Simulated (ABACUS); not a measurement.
Here is an ABACUS 3.10.1 calculation.

run_abacus.py

```python
"""ABACUS run from a structure file: ASE reads it, the script writes STRU, KPT and INPUT."""
import re
import subprocess
from ase.io import read
from ase.units import Bohr

atoms = read("CoO.xyz")
atoms = atoms[(-atoms.numbers).argsort(kind="stable")]  # ABACUS lists atoms element by element
pseudo = {'Co': 'Co.upf', 'O': 'O.upf'}
orbital = {'Co': 'Co_confined-atom_7au_3s2p2d1f.orb', 'O': 'O_confined-atom_6au_2s2p1d.orb'}
magmoms = None
kmesh = [6, 6, 6]
params = {
    'suffix': 'CoO',
    'calculation': 'scf',
    'basis_type': 'lcao',
    'pseudo_dir': './',
    'orbital_dir': './',
    'symmetry': 1,
    'dft_functional': 'pbe',
    'ecutwfc': 100,
    'pseudo_rcut': 7,
    'nspin': 1,
    'nbands': 16,
    'ks_solver': 'genelpa',
    'smearing_method': 'fd',
    'smearing_sigma': 0.00367493,
    'scf_thr': 1e-07,
    'scf_nmax': 100,
    'mixing_type': 'broyden',
    'mixing_beta': 0.7,
    'cal_force': 1,
    'cal_stress': 1,
    'out_mul': 1,
}

symbols = atoms.get_chemical_symbols()
elements = list(dict.fromkeys(symbols))
lines = ["ATOMIC_SPECIES"] + [f"{e} {atoms.get_masses()[symbols.index(e)]:.4f} {pseudo[e]}" for e in elements]
if orbital:
    lines += ["", "NUMERICAL_ORBITAL"] + [orbital[e] for e in elements]
lines += ["", "LATTICE_CONSTANT", f"{1 / Bohr:.10f}", "", "LATTICE_VECTORS"]
lines += [" ".join(f"{x:.10f}" for x in v) for v in atoms.cell]
lines += ["", "ATOMIC_POSITIONS", "Direct"]
for e in elements:
    lines += ["", e, "0.0", str(symbols.count(e))]
    for i, p in enumerate(atoms.get_scaled_positions(wrap=False)):
        if symbols[i] == e:
            mag = "" if magmoms is None else " mag " + " ".join(str(x) for x in (magmoms[i] if isinstance(magmoms[i], list) else [magmoms[i]]))
            lines.append(" ".join(f"{x:.10f}" for x in p) + " 1 1 1" + mag)
open("STRU", "w").write("\n".join(lines) + "\n")
open("KPT", "w").write("K_POINTS\n0\nGamma\n%d %d %d 0 0 0\n" % tuple(kmesh))
open("INPUT", "w").write("INPUT_PARAMETERS\n" + "".join(f"{k:<20s}{v}\n" for k, v in params.items()))

done = subprocess.run(['mpirun', '-np', '4', 'abacus'])
if done.returncode:
    raise SystemExit(done.returncode)
log = open("OUT.CoO/running_scf.log").read()
print("final energy (eV):", re.findall(r"FINAL_ETOT_IS (\S+)", log))
```

File CoO.xyz:

```xyz
2
Lattice="2.5705263100 0.0000000000 0.0000000000 0.0000000000 2.5705263100 0.0000000000 0.0000000000 0.0000000000 2.5705263100" Properties=species:S:1:pos:R:3 pbc="T T T"
Co     0.0000000000      0.0000000000      0.0000000000
O      1.2852631550      1.2852631550      1.2852631550
```

Potentials or basis: PseudoDojo NC SR 0.4.1 PBE standard, DZP LCAO (the cutoffs set its grid).

The run is started by

```bash
$ OMP_NUM_THREADS=1 python run_abacus.py > log
```

(1) What does it give for the pressure?

(2) What does it give for the Mulliken charges?

Results:

(1) -3.2 GPa.

(2) Co +0.26; O -0.26 e.

Caveat: the k mesh is coarse (spacing up to 0.41 Å⁻¹), so the values aren't converged; the atomic orbitals were generated for these runs and aren't a published set; the basis of atomic orbitals isn't converged, which shifts pressures, moduli and gaps; an odd number of electrons without spin polarisation forces a metal; a magnetic or distorted state may lie lower; the run has no spin polarisation.

The PBE single point behind this (2 atoms in its input) took 8.3 s of wall time on 4 MPI ranks of Intel Xeon Platinum 8259CL (Skylake/Cascade Lake). The host was shared with other jobs.
